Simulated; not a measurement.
All numbers below come from DFT PBE, scalar-relativistic, plane waves, PAW. Settings: cutoff 420 eV, Γ-centred meshes spaced at most about 0.3 Å⁻¹, and about 0.25 Å⁻¹ or finer for metals (2π included), Gaussian smearing. No spin polarisation.

Temperature and zero-point effects are left out.

Two relaxed structures of Al2In3:

A. Space group P-3m1 (No. 164), trigonal, a = 4.804 Å, c = 6.248 Å. Al is surrounded by 7 In at 2.95–3.04 Å, 1 In at 3.24 Å and 3 Al at 3.42 Å; In on a site of symmetry 3m is surrounded by 4 Al at 3.00–3.04 Å, 1 Al at 3.24 Å, 3 In at 3.29 Å and 3 In at 3.57 Å; In on a site of symmetry -3m is surrounded by 6 Al at 2.95 Å and 6 In at 3.57 Å.

B. Space group P4/mmm (No. 123), tetragonal, a = 3.711 Å, c = 17.218 Å. Around Al on its first site lie 8 In at 3.02–3.14 Å, 1 Al at 3.02 Å, 4 Al at 3.71 Å and 1 In at 3.88 Å; around Al on its second site lie 1 Al at 3.02 Å, 8 In at 3.04–3.13 Å, 1 Al at 3.41 Å and 4 Al at 3.71 Å; In on a site of symmetry 4mm has 4 Al at 3.14 Å, 5 In at 3.22–3.39 Å and 4 In at 3.71 Å; In on a second site of symmetry 4mm has 8 Al at 3.02–3.04 Å, 2 In at 3.22–3.23 Å and 4 In at 3.71 Å; In on a site of symmetry 4/mmm is surrounded by 8 Al at 3.13 Å, 2 In at 3.23 Å and 4 In at 3.71 Å; 1 more site not described.

Question: Which form is favoured at zero pressure, and by what margin per atom?

Answer: They are level within the accuracy (4 meV/atom apart, with B the lower in these runs). A has space group P-3m1 (No. 164), 25.0 Å³/atom and no gap on its mesh; B has space group P4/mmm (No. 123), 23.7 Å³/atom and no gap. Counting all near atoms (those within 1.25 times the shortest distance at each site; a plus sign parts nearer from farther groups; a slash parts the counts of unlike sites), A has Al 11, In 11/6+6 and B has Al 9+4/14, In 13/10+4/14. Even the lower one lies +0.17 eV/atom against the reference forms of the elements (uncorrected), so neither is stable at this level. Both come from invented guesses. The lowest form computed isn't among them: it has space group P4_2/mnm (No. 136), 23.6 Å³/atom and lies 43 meV/atom below the best shown.

For metals, differences of a few meV/atom aren't resolved. Cells relaxed within their symmetry can be saddle points. Some types were kept out of the candidates beforehand, so the set may lack a known form.
